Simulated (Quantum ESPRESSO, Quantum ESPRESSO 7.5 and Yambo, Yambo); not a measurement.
# Excitons of As (buckled honeycomb monolayer) on ever denser meshes

Wanted: excitons and ε₂ of As (buckled honeycomb monolayer), with cost.

Method: PBE and many-body steps on it, plane waves, in Quantum ESPRESSO 7.5 and Yambo 5.3.0.

## Step 1: Set-up

The cell holds 2 atoms: 2 As. Cell: a = 3.611 Å, b = 3.611 Å, c = 14.000 Å, α = 90.0°, β = 90.0°, γ = 120.0°. Vacuum lies along c.

The structure was relaxed with PBE. The runs that relaxed it are not among those shown.

## Step 2: Empty states on the mesh, 6×6×1 mesh, 97 bands

This step: Quantum ESPRESSO 7.5; DFT, PBE, plane waves, norm-conserving pseudopotentials.

The sums over transitions need many empty states on a uniform mesh; this step solves for them.

The input, pw.in:

```
&control
  calculation = 'nscf'
  prefix = 'x'
  outdir = 'o'
  pseudo_dir = 'pseudo'
/
&system
  ibrav = 0
  nat = 2
  ntyp = 1
  ecutwfc = 100.0
  nbnd = 97
  force_symmorphic = .true.
/
&electrons
  conv_thr = 1e-9
  electron_maxstep = 80
  diago_full_acc = .true.
  diago_thr_init = 5e-6
/
ATOMIC_SPECIES
  As 74.922 As.upf
CELL_PARAMETERS angstrom
  3.6112698141 -0.0000000000 0.0000000000
  -1.8056349070 3.1274513989 0.0000000000
  0.0000000000 0.0000000000 14.0000000000
ATOMIC_POSITIONS crystal
  As 0.3333333333 0.6666666667 0.4503483115
  As 0.6666666667 0.3333333333 0.5496516885
K_POINTS automatic
  6 6 1 0 0 0
```

Command:

```bash
$ OMP_NUM_THREADS=1 mpirun -n 8 pw.x -nk 4 -in pw.in > pw.out
```

Log:

```text
Program PWSCF v.7.5 starts

     This program is part of the open-source Quantum ESPRESSO suite
     for quantum simulation of materials; please cite
         "P. Giannozzi et al., J. Phys.:Condens. Matter 21 395502 (2009);
         "P. Giannozzi et al., J. Phys.:Condens. Matter 29 465901 (2017);
         "P. Giannozzi et al., J. Chem. Phys. 152 154105 (2020);
     in publications or presentations arising from this work. More details at

     Atomic positions and unit cell read from directory:
     o/x.save/

     Message from routine setup:
[...]
-185.6155-185.6151-129.0137-129.0132-129.0117-129.0111-128.9551-128.9540
[...]
29.6868  29.9012  29.9846  30.4616  30.6567  31.1708  31.3293  31.6336
    32.3108  33.1659  33.2826  33.4428  33.5312  33.6466  33.8154  33.8323
    34.3604

          k = 0.0000-0.5774 0.0000 ( 18060 PWs)   bands (ev):

     [... further k-points ...]

     highest occupied, lowest unoccupied level (ev):    -0.9090    0.7366

     XML data file, pseudopotentials, collected wavefunctions

=------------------------------------------------------------------------------=
   JOB DONE.
=------------------------------------------------------------------------------=
```

Elapsed: 16 s, on 8 MPI ranks of Arm Neoverse V2, shared host; peak memory 1.1 GiB; 2.2 min of CPU time.

This step gave:

| Property | Result |
| --- | --- |
| gap | 1.646 eV |
| k of the valence top | 0, 0, 0 |
| k of the conduction bottom | 0, 0.3333, 0 |
| least direct gap | 1.948 eV |
| k points computed | 7 |
| lowest point of the top converged band, above the valence top | 34.81 eV |

On this mesh the gap is 1.646 eV.

The density comes from a self-consistent run that is not shown.

## Step 3: Conversion and set-up

This step: Yambo 5.3.0; conversion and set-up on PBE, plane waves, norm-conserving pseudopotentials.

The states are converted to the many-body program's format and the q mesh is built.

Command:

```bash
$ (cd o/x.save; p2y > p2y.log; mv SAVE ../..); yambo > setup.log
```

Log:

```text
 Yambo, version 5.3.0

 [02] CORE Variables Setup
 =========================

  [02.01] Unit cells
  ==================

  Cell kind             :  HCP
  Atoms in the cell     :  As
  number of As atoms    :  2

  List of atomic masses
  Mass of As    :  74.92200

  List of atomic coordinates    : [cc]
  As1       : -0.27822E-09   3.9400       11.914      order 1
  As2       :   3.41216   1.97001  14.54168  order 2

  Alat factors          :   6.82431   5.91003  26.45617 [a.u.]
  Direct lattice volume :   1067.03    [a.u.]
  Direct lattice vectors:  A[ 1 ]  A[ 2 ]  A[ 3 ]
[...]
BZ  Q-points                                      :   36

 K/Q-points units:
 rlu = crystal or reduced units; cc = cartesian coordinates; iku = interal k-units

 Q [1]          [rlu]:  0.000000  0.000000  0.000000
 Q [2]          [rlu]: -0.10630E-16  0.16667       0.0000
 Q [3]          [rlu]: -0.21260E-16  0.33333       0.0000
 Q [4]          [rlu]:  0.31890E-16 -0.50000       0.0000
 Q [5]          [rlu]:  0.166667  0.166667  0.000000
 Q [6]          [rlu]:  0.166667  0.333333  0.000000
 Q [7]          [rlu]:  0.333333  0.333333  0.000000

  [03.01] X indexes
  =================

   [03.01.01] Sigma indexes
   ========================

 [06] Game Over & Game summary
```

## Step 4: Screening and self-energy, 6×6×1 mesh, 97 bands, screening to 108.8 eV

Now the one-shot GW correction: screening in the RPA, then the self-energy of the levels asked for.

This step: G0W0 on PBE, plane waves, norm-conserving pseudopotentials.

The input, gw1.in:

```
HF_and_locXC
gw0
dyson
ppa
em1d
rim_cut
rim_w
RandQpts= 3000000
RandGvec= 100 RL
CUTGeo= "slab z"
RandGvecW= 9 RL
EXXRLvcs= 100 Ry
VXCRLvcs= 400 Ry
Chimod= "HARTREE"
% BndsRnXp
 1 | 97 |
%
NGsBlkXp= 8 Ry
% LongDrXp
 1 | 1 | 0 |
%
% GbndRnge
 1 | 97 |
%
DysSolver= "n"
ExtendOut
PPAPntXp= 27.21138 eV
% QPkrange
 1 | 1 | 22 | 25 |
 3 | 3 | 22 | 25 |
%
```

Command:

```bash
$ OMP_NUM_THREADS=2 mpirun -n 4 yambo -F gw1.in -J gw1 -C gw1 > gw1.log
```

Log:

```text
 Yambo, version 5.3.0

 [02] CORE Variables Setup
 =========================

  [... cell, symmetries and grids as in the set-up ...]

  [02.05] Energies & Occupations
  ==============================

  [X] === General ===
  [X] Electronic Temperature                        :  0.000000  0.000000 [eV K]
  [X] Bosonic    Temperature                        :  0.000000  0.000000 [eV K]
  [X] Finite Temperature mode                       : no
  [X] El. density                                   :  0.29092E+24 [cm-3]
[...]
QP @ state[ 1 ] b range                          :  22  25
  QP @ state[ 2 ] K range                          :  3  3
  QP @ state[ 2 ] b range                          :  22  25
  GF energies kind                                 : Perdew, Burke & Ernzerhof(X)+Perdew, Burke & Ernzerhof(C)
  GF WF`s kind                                     : Perdew, Burke & Ernzerhof(X)+Perdew, Burke & Ernzerhof(C)
  Xs energies kind                                 : Perdew, Burke & Ernzerhof(X)+Perdew, Burke & Ernzerhof(C)
  Xs WF`s kind                                     : Perdew, Burke & Ernzerhof(X)+Perdew, Burke & Ernzerhof(C)

 [14] Game Over & Game summary
```

This step gave:

| Property | Result |
| --- | --- |
| G0W0 gap on the points computed | 2.549 eV |
| starting gap on the mesh | 1.646 eV |
| k of the valence top | 0, 0, 0 |
| k of the conduction bottom | 0, 0.3333, 0 |
| least direct G0W0 gap on the computed points | 3.037 eV |

The gap on the mesh goes from 1.65 eV to 2.55 eV, a correction of +0.90 eV.

The gap opens by 0.904 eV; the next steps shift the empty bands rigidly by 1.089 eV, the correction at the start's least direct gap. The exciton steps add spin-orbit coupling, which this shift does not hold.

## Step 5: Empty states on the mesh, 6×6×1 mesh, 82 bands

This step: Quantum ESPRESSO 7.5; DFT, PBE with spin-orbit coupling, plane waves, norm-conserving pseudopotentials.

pw.in: that of step 2 with these lines changed.

```diff
@@ -11,4 +11,6 @@
   ecutwfc = 100.0
-  nbnd = 97
+  nbnd = 82
   force_symmorphic = .true.
+  noncolin = .true.
+  lspinorb = .true.
 /
```

Command:

```bash
$ OMP_NUM_THREADS=1 mpirun -n 8 pw.x -nk 4 -in pw.in > pw.out
```

Log:

```text
[banner, memory and clock lines left out]
Program PWSCF v.7.5 starts

     Atomic positions and unit cell read from directory:
     o/x.save/

     Message from routine setup:
     using ibrav=0 with symmetry is DISCOURAGED, use correct ibrav instead

     bravais-lattice index     =            0
     lattice parameter (alat)  =       6.8243  a.u.
     unit-cell volume          =    1067.0263 (a.u.)^3
     number of atoms/cell      =            2
     number of atomic types    =            1
     number of electrons       =        46.00
[...]
14.5836  14.5836

          k = 0.0000 0.3849 0.0000 ( 18027 PWs)   bands (ev):

  -185.5416-185.5416-185.5413-185.5413-132.3338-132.3338-132.3327-132.3327
  -127.3314-127.3314-127.3299-127.3299-127.2924-127.2924-127.2911-127.2911
[...]
9.7456   9.7456  10.4893  10.4893  10.7426  10.7426  11.0321  11.0321
    11.7714  11.7714  12.6085  12.6085  12.9478  12.9478  13.4151  13.4151
    13.5762  13.5762

          k = 0.0000-0.5774 0.0000 ( 18060 PWs)   bands (ev):

     [... further k-points ...]

     highest occupied, lowest unoccupied level (ev):    -0.7825    0.7377

     XML data file, pseudopotentials, collected wavefunctions
```

Elapsed: 21 s, on 8 MPI ranks; peak memory 1.6 GiB; 2.8 min of CPU time.

Numbers from this step:

| Quantity | Value |
| --- | --- |
| gap | 1.520 eV |
| k of the valence top | 0, 0, 0 |
| k of the conduction bottom | 0, 0.3333, 0 |
| least direct gap | 1.816 eV |
| k points computed | 7 |
| lowest point of the top converged band, above the valence top | 12.68 eV |

On this mesh the gap is 1.520 eV.

The density comes from a self-consistent run that is not shown, made with spin-orbit coupling and fully relativistic files.

## Step 6: Conversion and set-up

This step: Yambo 5.3.0; conversion and set-up on PBE with spin-orbit coupling, plane waves, norm-conserving pseudopotentials.

Command:

```bash
$ (cd o/x.save; p2y > p2y.log; mv SAVE ../..); yambo > setup.log
```

Log:

```text
 Yambo, version 5.3.0

 [02] CORE Variables Setup
 =========================

  [02.01] Unit cells
  ==================

  Cell kind             :  HCP
  Atoms in the cell     :  As
  number of As atoms    :  2

  List of atomic masses
  Mass of As    :  74.92200

  List of atomic coordinates    : [cc]
  As1       : -0.27822E-09   3.9400       11.914      order 1
  As2       :   3.41216   1.97001  14.54168  order 2

  Alat factors          :   6.82431   5.91003  26.45617 [a.u.]
  Direct lattice volume :   1067.03    [a.u.]
  Direct lattice vectors:  A[ 1 ]  A[ 2 ]  A[ 3 ]
[...]
BZ  Q-points                                      :   36

 K/Q-points units:
 rlu = crystal or reduced units; cc = cartesian coordinates; iku = interal k-units

 Q [1]          [rlu]:  0.000000  0.000000  0.000000
 Q [2]          [rlu]: -0.10630E-16  0.16667       0.0000
 Q [3]          [rlu]: -0.21260E-16  0.33333       0.0000
 Q [4]          [rlu]:  0.31890E-16 -0.50000       0.0000
 Q [5]          [rlu]:  0.166667  0.166667  0.000000
 Q [6]          [rlu]:  0.166667  0.333333  0.000000
 Q [7]          [rlu]:  0.333333  0.333333  0.000000

  [03.01] X indexes
  =================

   [03.01.01] Sigma indexes
   ========================

 [06] Game Over & Game summary
```

[end of part 1 of 4]

[Paths, hosts, dates, memory and timing lines, banners, echoed tables and standing remarks are left out of the program output.]

[Logs are printed without paths, hosts, clocks, repeated set-up lines and the standing remarks that a program may print on its own settings, such as how far it seeks lower states.]

[Runs of the session that timed out or met a known fault of the program may be left out.]

[Hosts, paths, dates, database ids (printed as entryN), source tags and the programs' standing remarks are cut or masked in the printed files.]
